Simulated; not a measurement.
# From formation energies to a reaction energy: ZnCd2Se2S

The calculation used an electronic-structure code, DFT PBE, scalar-relativistic, plane waves, PAW. All cells share a 420 eV cutoff and Γ-centred k meshes spaced at most about 0.3 Å⁻¹ (2π included). No spin polarisation.

The zero of energy is the elements' standard structures at the same level; no fitted shifts are applied.

These are static total energies at zero pressure. The reference forms of S and Se are held partly by dispersion forces, which this level lacks.

A trial structure of ZnCd2Se2S (reached from: a relaxed cell, shaken at random and relaxed again; relaxed: space group R3m (No. 160), a = 4.201 Å, c = 31.093 Å) has a formation energy of -0.649 eV/atom. At its composition the lowest mixture among the elements and 20 reference phases computed alike (others may be missing) consists of these:

| phase | source | ΔE_f (eV/atom) |
| --- | --- | --- |
| CdSe (F-43m) | Materials Project | -0.633 |
| ZnS (F-43m) | COD | -0.822 |

Q: Write the balanced decomposition and find its energy per atom, per formula unit and per mole of formula units.

A: Balancing Zn, Cd, Se and S gives ZnCd2Se2S → 2 CdSe + ZnS. The left side holds 6 atoms, and the products take 4/6 (CdSe) and 2/6 (ZnS) of them. The mixture therefore lies at 4/6 × (-0.633) + 2/6 × (-0.822) = -0.696 eV/atom. The reaction energy is -0.696 − (-0.649) = -0.047 eV/atom. Times 6 atoms that is -0.282 eV per ZnCd2Se2S, and times 96.485 it is -27 kJ per mole of ZnCd2Se2S. Decomposition is downhill, so the trial structure is unstable against this mixture.
